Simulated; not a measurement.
# GdBPd3, a cell with some sites substituted

```xyz
5
Lattice="4.2226 0.0338 0.0423 0.0338 4.3610 0.0280 0.0423 0.0280 4.3003" Properties=species:S:1:pos:R:3 pbc="T T T"
Pd    4.1800    2.2960    2.1801
Pd    2.1088    4.3154    2.1555
Pd    2.1279    2.3603    0.0667
Gd    4.0186    0.0679    4.3061
B     2.2252    2.1212    2.1454
```

Method: PBE, spin-orbit coupling; PAW, plane waves to 420 eV, 4×4×4 (shifted by 0.5, 0, 0 steps) mesh, fermi-dirac occupations (width 0.0724 eV), atoms fixed.

Magnetic state (reached from a saved solution, and it need not be the lowest): Gd4 along (-0.47, 0.88, 0.06).

Task: How is the charge shared?

Result: Bader charges in e: Gd +1.59, B +0.02, Pd -0.56 to -0.52. In the mean Gd gives up most and Pd takes most.

Task: Where is the largest force?

Result: The largest is on Pd1: 1.94 eV/Å, components (1.93, -0.01, 0.10). It makes 174° with the line to a nearest neighbour, B5 at 1.96 Å, pointing away from it.

Task: What happens at the Fermi level?

Result: It is a metal, with about 3.3 states/eV a cell as the mean within 0.25 eV of the Fermi level, mostly Pd d (32 %), B p (30 %) and Gd d (15 %).

Task: Is the cell too large or too small?

Result: The pressure is 7.0 GPa (compression positive), so with the atoms held at these fractions the cell would first expand; the forces are large, so a full relaxation may end otherwise. The principal stresses 5.3, 5.8, 10.0 GPa differ, so its shape would change too.

Origin: a cell with some sites substituted, so it need not be a known compound. Caveats: the k mesh is coarse if the cell is a metal; atoms or cell far from equilibrium; the SCF threshold is loose for a stress; f shells without a U or exact exchange are poorly placed.

The run behind this (5 atoms in its input) took 3 min on 2 threads (processor not recorded). The program was a development build.
